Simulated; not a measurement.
## Notes on YBi$_{2}$IO$_{4}$

```
CELL_PARAMETERS angstrom
3.95647 0.00000 0.00000
0.00000 3.95647 0.00000
0.00000 0.00000 9.70363
ATOMIC_POSITIONS crystal
I 0.00000 0.00000 0.50000
Bi 0.50000 0.50000 0.74160
Bi 0.50000 0.50000 0.25840
Y 0.00000 0.00000 0.00000
O 0.50000 0.00000 0.85800
O 0.00000 0.50000 0.85800
O 0.50000 0.00000 0.14200
O 0.00000 0.50000 0.14200
```

The numbers come from plane-wave PAW DFT: r2SCAN, no spin polarisation, 500 eV, 7×7×3 Γ-centred k points, fermi-dirac occupations (width 0.1 eV). Nothing was relaxed.

Question: What is the character of the valence top and the conduction bottom?

Answer: Within 0.7 eV of the edges, the states project mainly on I p (47 %) and O p (42 %) below the gap and on Bi p (75 %) above it.

Question: Is there a gap, and of what kind?

Answer: The gap is 1.88 eV, indirect (the least direct gap found is 2.32 eV).

Question: Which atom feels the largest force, and which way?

Answer: The largest is on Bi2 (and as large on other atoms): 1.00 eV/Å, components (0.00, 0.00, 1.00). It makes 60° with the line to a nearest neighbour, O5 at 2.28 Å.

Question: Describe some of the short contacts.

Answer: Bi–O at 2.28 Å: least valence density 0.50 e/Å³ and ELF 0.25 there. Y–O at 2.41 Å: least valence density 0.31 e/Å³ and ELF 0.13 there. I–Bi at 3.65 Å: least valence density 0.09 e/Å³ and ELF 0.11 there, a closed-shell (ionic or weak) contact. These are pseudo-fields; inside the PAW spheres they differ from the all-electron ones.

Origin: a known structure type with other elements, at an estimated volume, so it need not be a known compound. Caveats: no spin-orbit coupling, which can shift this gap by tenths of an eV.

Cost: the run behind this (8 atoms in its input) needed 90 s of wall time on one thread (processor not recorded). The program was a development build.
